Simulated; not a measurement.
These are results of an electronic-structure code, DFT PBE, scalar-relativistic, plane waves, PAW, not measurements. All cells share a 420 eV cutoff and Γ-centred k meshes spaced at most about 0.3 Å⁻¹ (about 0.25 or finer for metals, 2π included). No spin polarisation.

These are static total energies at zero pressure.

Two forms of ScAl₃N₃ were relaxed alike.

A.

```yaml
crystal:
  lattice:
    - [3.16918, -3.26964, 0.00000]
    - [3.16918, 3.26964, 0.00000]
    - [-3.16356, 0.00000, 4.41659]
  atoms:
    - { symbol: Sc, position: [0.06694, 0.06694, 0.03033] }
    - { symbol: Al, position: [0.56242, 0.56242, 0.04633] }
    - { symbol: Al, position: [0.81189, 0.32334, 0.54790] }
    - { symbol: Al, position: [0.32334, 0.81189, 0.54790] }
    - { symbol: N, position: [0.46196, 0.93337, 0.30787] }
    - { symbol: N, position: [0.93337, 0.46196, 0.30787] }
    - { symbol: N, position: [0.66595, 0.66595, 0.78390] }
```

B.

```yaml
crystal:
  lattice:
    - [4.25025, 2.45388, 1.73030]
    - [-4.25025, 2.45388, 1.73030]
    - [0.00000, -4.90776, 1.73030]
  atoms:
    - { symbol: Sc, position: [0.75304, 0.75304, 0.75304] }
    - { symbol: Al, position: [0.39336, 0.39336, 0.07446] }
    - { symbol: Al, position: [0.07446, 0.39336, 0.39336] }
    - { symbol: Al, position: [0.39336, 0.07446, 0.39336] }
    - { symbol: N, position: [0.37986, 0.37986, 0.71505] }
    - { symbol: N, position: [0.71505, 0.37986, 0.37986] }
    - { symbol: N, position: [0.37986, 0.71505, 0.37986] }
```

Question: Which is lower in energy, and by how much?

Answer: A is lower, by 106 meV/atom. A has space group Cm (No. 8), 13.1 Å³/atom and no gap on its mesh; B has space group R3m (No. 160), 15.5 Å³/atom and no gap. The denser one is the lower, and pressure would at first widen the difference. In A, Sc is surrounded by 3 N at 2.07–2.12 Å and 12 Al at 3.09–3.27 Å; Al on a site of symmetry m is surrounded by 3 N at 1.88–1.93 Å, 4 Sc at 3.09–3.27 Å and 8 Al at 3.14–3.21 Å; N on a site of symmetry 1 is surrounded by 3 Al at 1.91–1.93 Å and 1 Sc at 2.12 Å; 2 more sites not described. In B, Sc has 3 N at 2.13 Å, 3 Al at 2.88 Å and 3 Al at 3.18 Å; Al has 3 N at 1.82–1.93 Å, 2 Al at 2.71 Å, 1 Sc at 2.88 Å and 1 Sc at 3.18 Å; N is surrounded by 3 Al at 1.82–1.93 Å and 1 Sc at 2.13 Å. Both come from invented guesses.

A magnetic state wasn't ruled out in cells without spin, among them Cm, R3m. Cells relaxed within their symmetry can be saddle points.

Form A is favoured by 106 meV/atom, a clear preference between these two structures. With trivalent Sc and Al, the composition has more metal valence electrons than nitride ions can take up, so both forms are best seen as metal-rich nitrides with the surplus in metal-centred states. The missing gaps are no evidence about bonding: each cell holds an odd number of electrons, which forces a partly filled band when spin is left out.

The forms probably accommodate the surplus differently. In B, the Al–Al contacts of 2.71 Å are shorter than in elemental aluminium and suggest localised metal–metal bonding within an open framework. A lacks such short contacts, and its denser packing probably gains more from electrostatic attraction and delocalised metallic bonding, though total energies alone can't separate these contributions. The ordering doesn't establish that A would resist decomposition into ScN, AlN and aluminium, an obvious competing mixture of the same composition.
